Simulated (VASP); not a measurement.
# ZrB (Pmm2) in VASP: notebook, part 2 of 2

VASP 6.6.1. The steps go on from the part before.

## Step 4: Relaxation of cell and atoms, revPBE+D3(BJ)

INCAR

```
  PREC = Accurate
  ENCUT = 580
  EDIFF = 1E-7
  ISMEAR = 0
  SIGMA = 0.1
  LREAL = False
  LASPH = True
  NELM = 60
  ALGO = Normal
  ISIF = 3
  LWAVE = False
  LCHARG = False
  GGA = RE
  IVDW = 12
  IBRION = 2
  NSW = 60
  EDIFFG = -0.01
```

KPOINTS

```
regular mesh
0
Gamma
  8 8 9
```

POSCAR

```
ZrB
1.0
    3.3062878900      0.0000000000      0.0000000000
    0.0000000000      3.3548418900      0.0000000000
    0.0000000000      0.0000000000      2.9433425900
Zr B
1 1
Direct
    0.0000000000      0.5000000000      0.1430201400
    0.5000000000      0.0000000000      0.7684669200
```

Potentials or basis: VASP PAW PBE potentials, release 64 (Zr_sv, B).

The run is started by

```
> cat potpaw_PBE.64/Zr_sv/POTCAR potpaw_PBE.64/B/POTCAR > POTCAR
> mpirun -np 1 vasp_std > vasp.out
```

OUTCAR:

```text
PREC = Accurate
   ENCUT = 580
   EDIFF = 1E-7
   ISMEAR = 0
   LREAL = False
   LASPH = True
   NELM = 60
   ISIF = 3
   GGA = RE
   IVDW = 12
   IBRION = 2
   NSW = 60
   EDIFFG = -0.01
 IVDW          = 12

 ion  position               nearest neighbor table
   1  0.000  0.500  0.143-   2 2.60   2 2.60   2 2.60   2 2.60   2 2.99   2 2.99   2 2.99   2 2.99

   2  0.500  0.000  0.768-   1 2.60   1 2.60   1 2.60   1 2.60   1 2.99   1 2.99   1 2.99   1 2.99

  LATTYP: Found a simple orthorhombic cell.
 ALAT       =     2.9433425900
 B/A-ratio  =     1.1233105861
 C/A-ratio  =     1.1398067970

  Lattice vectors:

 A1 = (   0.0000000000,   0.0000000000,   2.9433425900)
 A2 = (   3.3062878900,   0.0000000000,   0.0000000000)
 A3 = (   0.0000000000,   3.3548418900,   0.0000000000)

Analysis of symmetry for initial positions (statically):
=====================================================================
 Subroutine PRICEL returns:
 Original cell was already a primitive cell.

 Routine SETGRP: Setting up the symmetry group for a
 simple orthorhombic supercell.

 Subroutine GETGRP returns: Found  4 space group operations
 (whereof  4 operations were pure point group operations)
 out of a pool of  8 trial point group operations.

The static configuration has the point symmetry C_2v.

Analysis of symmetry for dynamics (positions and initial velocities):
[... 289 lines left out ...]
      1     -38.3032      2.00000
      2     -16.0965      2.00000
      3     -16.0622      2.00000
      4     -15.1376      2.00000
      5       0.2348      2.00000
      6       8.0625      2.00000
      7       8.1699      2.00000
      8      11.8074      0.00000
      9      12.0211      0.00000
     10      13.9975      0.00000
     11      15.0204      0.00000
[... 310 lines left out ...]
  band No.  band energies     occupation
      1     -38.1722      2.00000
      2     -16.7180      2.00000
      3     -16.6496      2.00000
      4     -15.0363      2.00000
      5       2.3296      2.00000
      6       7.4208      2.00000
      7       8.3228      2.00000
      8       9.3106      2.00000
      9      13.7552      0.00000
     10      14.5896      0.00000
     11      15.8810      0.00000

 [... further k-points ...]

[... ionic steps 4 to 12 ...]

--------------------------------------- Ionic step       13  -------------------------------------------

 number of electron      15.0000000 magnetization

------------------------ aborting loop because EDIFF is reached ----------------------------------------
[... 75 lines left out ...]
--------------------------------------- Ionic step       15  -------------------------------------------

 number of electron      15.0000000 magnetization

 Free energy of the ion-electron system (eV)
  ---------------------------------------------------
  ext. energy  EPLUGINS =         0.00000000
  ---------------------------------------------------
  free energy    TOTEN  =       -14.49661768 eV

  energy without entropy =      -14.49142517  energy(sigma->0) =      -14.49402142

 E-fermi :   9.9886     XC(G=0): -12.0386

 val. band max:        9.9414627972   @ k =   0.2500   0.0000   0.2222
 cond. band min:      10.0393255622   @ k =   0.2500   0.2500   0.2222
 fundamental gap:      0.0978627651
 Fermi energy:         9.9886395538

 k-point     1 :       0.0000    0.0000    0.0000
  band No.  band energies     occupation
      1     -38.4179      2.00000
      2     -16.2182      2.00000
      3     -16.1921      2.00000
      4     -15.2261      2.00000
      5       0.1665      2.00000
      6       7.9886      2.00000
      7       8.0853      2.00000
      8      11.6717      0.00000
      9      11.8421      0.00000
     10      13.8150      0.00000
     11      15.0212      0.00000
[... 355 lines left out ...]
  FREE ENERGIE OF THE ION-ELECTRON SYSTEM (eV)
  ---------------------------------------------------
  free  energy   TOTEN  =       -16.0923127007 eV

  energy  without entropy=      -16.0871201843  energy(sigma->0) =      -16.08971644

 reached required accuracy - stopping structural energy minimisation
```

CONTCAR:

```text
ZrB
   1.00000000000000
     3.1228618679579956    0.0000000000000000    0.0000000000000000
     0.0000000000000000    3.1586456396556510    0.0000000000000000
     0.0000000000000000    0.0000000000000000    2.6605063291855422
  Zr              B
     1     1
Direct
     0.0000000000000000    0.5000000000000000    0.2057991471765061
     0.5000000000000000    0.0000000000000000    0.7056879128234927

  0.00000000E+00  0.00000000E+00  0.00000000E+00
  0.00000000E+00  0.00000000E+00  0.00000000E+00
```

It took 13 min on 1 thread of AMD EPYC 7R43 (Zen 3), shared host; peak memory 0.19 GiB.

What came out:

| Item | Value |
| --- | --- |
| Free energy | -16.0923 eV |
| Relaxed volume | 13.12 Å³/atom |
| Relaxed cell | a = 3.123 Å, b = 3.159 Å, c = 2.661 Å, α = 90.00°, β = 90.00°, γ = 90.00° |
| Space group after relaxing (to 0.05 Å) | P4/mmm (No. 123) |
| Energy gained by relaxing | 304.2 meV/atom |
| Ionic steps | 15 |
| Pressure after relaxing | 0.0 GPa |
| Band gap on the k mesh | none (metal or under the smearing width) |
| Dispersion energy per atom | -0.798 eV |

Step by step:
```tsv
step	energy change (eV)	largest force (eV/Å)	pressure (GPa)	volume (Å³)
1	0.0000	0.2184	-20.69	32.65
2	-0.2033	1.5579	26.38	23.67
3	-0.4359	0.9457	0.12	26.97
4	-0.5176	0.7442	0.74	26.51
5	-0.5591	0.2495	5.32	25.55
6	-0.5672	0.4155	3.58	25.83
7	-0.6007	0.0298	-3.45	26.81
8	-0.6020	0.0823	-2.41	26.64
9	-0.6064	0.0285	1.37	26.03
10	-0.6079	0.0103	0.04	26.24
11	-0.6083	0.0021	0.13	26.22
12	-0.6083	0.0004	0.16	26.22
13	-0.6083	0.0013	-0.19	26.27
14	-0.6083	0.0010	-0.06	26.25
15	-0.6084	0.0009	-0.01	26.24
```

Final structure:
```
Zr B
1.0
     3.12286    0.00000    0.00000
     0.00000    3.15865    0.00000
     0.00000    0.00000    2.66051
Zr B
1 1
Direct
  0.00000 0.50000 0.20580
  0.50000 0.00000 0.70569
```

Caveat: the volume moved by over 15 % at a fixed basis, so the end points are rough; the PAW data sets were made with another functional, which shifts forces and pressure a little; pairwise dispersion overbinds metals, which lowers pressure and volume.

## Step 5: Single point, HSE06 (cell strained at random at fixed volume)

POSCAR

```
ZrB
1.0
    3.2696820000     -0.0418520000     -0.0089870000
   -0.0424660000      3.3609480000     -0.0430570000
   -0.0080000000     -0.0377760000      2.9718770000
Zr B
1 1
Cartesian
   -0.0223771611      1.6750712712      0.4035097646
    1.6286932646     -0.0499556064      2.2792956648
```

INCAR.step1

```
PREC     = Accurate       # precision mode
ENCUT    = 520            # plane-wave cutoff, eV
EDIFF    = 1E-5           # SCF threshold, eV
ISMEAR   = 0              # smearing method
SIGMA    = 0.1            # smearing width, eV
LREAL    = False          # projectors in reciprocal space
LASPH    = True           # aspherical terms in the spheres
NELM     = 80             # most SCF steps
ALGO     = Normal         # electronic algorithm
ISIF     = 2              # what is computed and relaxed
LWAVE    = True           # write WAVECAR
NBANDS   = 14             # bands
GGA      = PE             # functional
```

INCAR.step2

```
PREC     = Accurate       # precision mode
ENCUT    = 520            # plane-wave cutoff, eV
EDIFF    = 1E-6           # SCF threshold, eV
ISMEAR   = 0              # smearing method
SIGMA    = 0.1            # smearing width, eV
LREAL    = False          # projectors in reciprocal space
LASPH    = True           # aspherical terms in the spheres
NELM     = 80             # most SCF steps
ALGO     = Normal         # electronic algorithm
ISIF     = 2              # what is computed and relaxed
LWAVE    = False          # write WAVECAR
LCHARG   = True           # write CHGCAR
GGA      = PE             # functional
LHFCALC  = True           # exact exchange
HFSCREEN = 0.2            # screening, 1/A
PRECFOCK = Fast         
LELF     = True           # ELF
LVHAR    = True         
NBANDS   = 14             # bands
ISTART   = 1
```

KPOINTS

```
Automatic mesh
0
Gamma
  4 4 5
```

The run is started by

```
> cat potpaw_PBE.64/Zr_sv/POTCAR potpaw_PBE.64/B/POTCAR > POTCAR
> cp INCAR.step1 INCAR
> mpirun -np 1 vasp_std > vasp.out
> cp INCAR.step2 INCAR
> mpirun -np 1 vasp_std > vasp.out
```

Run time: 13 min. Hardware: 1 thread of AMD EPYC 7R43 (Zen 3), shared host; peak memory 0.23 GiB.

Results (log left out):

- Free energy: -16.6078 eV
- Pressure: -17.6 GPa
- Largest force: 0.237 eV/Å
- Band gap on the k mesh: none (metal or under the smearing width)

Forces on the atoms (eV/Å):
```
Zr  -0.071 -0.078 -0.213
B    0.071  0.078  0.213
```

Stress tensor (GPa, compression positive):
```
-24.29  -0.42  -1.92
 -0.42 -11.43  -2.81
 -1.92  -2.81 -17.15
```

Levels at points of the mesh, in eV from the Fermi level:
```csv
k point,band 4,band 5,band 6,band 7,band 8,band 9,band 10,band 11,band 12,band 13
"(0.00, 0.00, 0.00)",-28.72,-10.34,-2.25,-1.51,1.47,2.13,3.76,5.02,5.33,5.43
"(0.50, 0.00, 0.00)",-28.68,-7.37,-5.51,-1.57,-0.97,2.18,5.19,5.56,6.36,8.65
"(0.00, 0.50, 0.00)",-28.69,-7.57,-5.59,-1.25,-0.78,2.12,4.93,5.40,6.37,8.94
"(0.50, 0.50, 0.00)",-28.65,-8.00,-2.41,-2.17,-1.34,3.60,3.74,4.65,5.69,7.59
```

Caveat: the k mesh is coarse (spacing up to 0.48 Å⁻¹), so the values aren't converged, least of all with exact exchange; the PAW data sets were made with another functional, which shifts forces and pressure a little.

## Step 6: The runs side by side

| task | level | cell | k mesh | cutoff (eV) | smearing | grid for exact exchange (PRECFOCK) | screening parameter | mesh quality | gap on the mesh (eV) | pressure (GPa) | relaxed volume (Å³/atom) | largest force (eV/Å) |
| --- | --- | --- | --- | --- | --- | --- | --- | --- | --- | --- | --- | --- |
| relaxation of cell and atoms | PBE | relaxed | 8 × 8 × 9 | 600 | gaussian 0.05 eV | - | - | not flagged | none | 0.0 | 13.73 | - |
| relaxation of the atoms | RPBE | atoms relaxed | 8 × 8 × 9 | 520 | gaussian 0.05 eV | - | - | not flagged | none | -16.9 | - | 0.01 |
| relaxation of cell and atoms | revPBE+D3(BJ) | relaxed | 8 × 8 × 9 | 580 | gaussian 0.1 eV | - | - | not flagged | none | 0.0 | 13.12 | - |
| single point | HSE06 | cell strained at random at fixed volume | 4 × 4 × 5 | 520 | gaussian 0.1 eV | Fast | 0.2 1/A | coarse | none | -17.6 | - | 0.24 |

Alike in all rows: potentials or basis VASP PAW PBE potentials, release 64 (Zr_sv, B); no spin polarisation.

Caveats: some runs use coarse meshes; the PAW data sets were made with another functional, which shifts forces and pressure a little (some runs); the volume moved by over 15 % at a fixed basis, so the end points are rough (some runs); pairwise dispersion overbinds metals, which lowers pressure and volume (some runs).

Total energies depend on the potentials used, so only differences within one code and one set of settings carry meaning.
